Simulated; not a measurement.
# Y started on a B site next to Y started on a B site in zincblende BN, 64 atoms, charge 0

All numbers come from an electronic-structure code (PAW, plane waves, no spin–orbit coupling) at the single k point (¼, ¼, ¼) without its symmetry partners. The atoms were relaxed with PBEsol in a fixed cell; other functionals are single points on those atoms unless said otherwise. The valence top and gap of the host come from its small cell on a dense mesh, with the band extrema sought between the mesh points, lined up by the mean potential, PBEsol gap 4.30 eV, HSE06 gap 5.80 eV.

Relaxed structure:

```
B Y N
1.0
     7.21159    0.00000    0.00000
     0.00000    7.21159    0.00000
     0.00000    0.00000    7.21159
B Y N
30 2 32
Direct
  0.99977 0.99953 0.00295
  0.99206 0.99180 0.51292
  0.99818 0.50375 0.99882
  0.99375 0.51158 0.49679
  0.50398 0.99793 0.99883
  0.51180 0.99351 0.49679
  0.50084 0.50061 0.00076
  0.25138 0.25114 0.00401
  0.24968 0.75044 0.99743
  0.24403 0.76020 0.49764
  0.75068 0.24943 0.99742
  0.76046 0.24377 0.49764
  0.75086 0.75062 0.00122
  0.75276 0.75253 0.50635
  0.26137 0.99310 0.23877
  0.24724 0.99358 0.76343
  0.23669 0.52036 0.23518
  0.24489 0.49868 0.76524
  0.75554 0.99723 0.24950
  0.74950 0.99993 0.75365
  0.75714 0.49722 0.24229
  0.75501 0.50370 0.75724
  0.99334 0.26113 0.23876
  0.99382 0.24699 0.76344
  0.99748 0.75530 0.24949
  0.00016 0.74927 0.75365
  0.52060 0.23644 0.23518
  0.49891 0.24465 0.76525
  0.49745 0.75689 0.24231
  0.50393 0.75477 0.75723
  0.49257 0.49224 0.48966
  0.22022 0.22001 0.47470
  0.12868 0.12844 0.12838
  0.09386 0.09361 0.67063
  0.11848 0.63565 0.11374
  0.12584 0.62688 0.62542
  0.63589 0.11824 0.11373
  0.62711 0.12562 0.62541
  0.62475 0.62451 0.12616
  0.64841 0.64818 0.65344
  0.37742 0.37718 0.12833
  0.35759 0.35737 0.68207
  0.37812 0.87491 0.11333
  0.37583 0.87785 0.62519
  0.87515 0.37789 0.11331
  0.87809 0.37560 0.62519
  0.87641 0.87617 0.12638
  0.87275 0.87251 0.62899
  0.41969 0.09476 0.34314
  0.37696 0.11864 0.88576
  0.34247 0.66427 0.34340
  0.37514 0.62768 0.87886
  0.88606 0.12223 0.37970
  0.87023 0.12501 0.88237
  0.86904 0.63253 0.37686
  0.87786 0.62599 0.87909
  0.09497 0.41948 0.34313
  0.11888 0.37673 0.88576
  0.12249 0.88579 0.37969
  0.12525 0.87000 0.88238
  0.66458 0.34220 0.34336
  0.62792 0.37490 0.87886
  0.63276 0.86881 0.37686
  0.62622 0.87763 0.87909
```

Chemical potentials μ are those of reference phases of the elements at zero temperature by the same functional (the usual solids, diamond for C, grey Sn, and the molecules H2, N2, O2, F2, Cl2, Br2 and S8).

| functional | E(defect) − E(host) − Σ nμ + q·E_VBM (eV) | monopole (eV) | alignment (eV) | formation energy at E_F = VBM (eV) | moment (μB) | wall time, shared host |
| --- | --- | --- | --- | --- | --- | --- |
| PBEsol | 20.58 | 0.00 | 0.00 | 20.58 | 0 (no spin) | 46 s on NVIDIA H100 (relaxation) |

Q: Estimate the formation energy and moment that HSE06 gives on these atoms.

A: 21.42 eV at E_F = VBM, moment 0 (no spin).

HSE06 one-electron levels near the gap (the ten most localised at most), from the host's valence top:

```
level (eV)  spin  filling  atoms sharing it  element of the atom with most weight
     -0.26  both     2.00              17.1                                     N
      0.13  both     2.00              14.3                                     N
      0.58  both     2.00              15.2                                     N
      0.61  both     2.00               9.7                                     N
      0.86  both     2.00              11.1                                     N
      1.09  both     2.00              17.9                                     N
      1.28  both     2.00              10.5                                     N
```

All elements are taken at their own reference at once; growth conditions shift these energies, within the limits that competing phases set.

One k point and a cell of this size can leave errors of several tenths of an eV in such numbers.
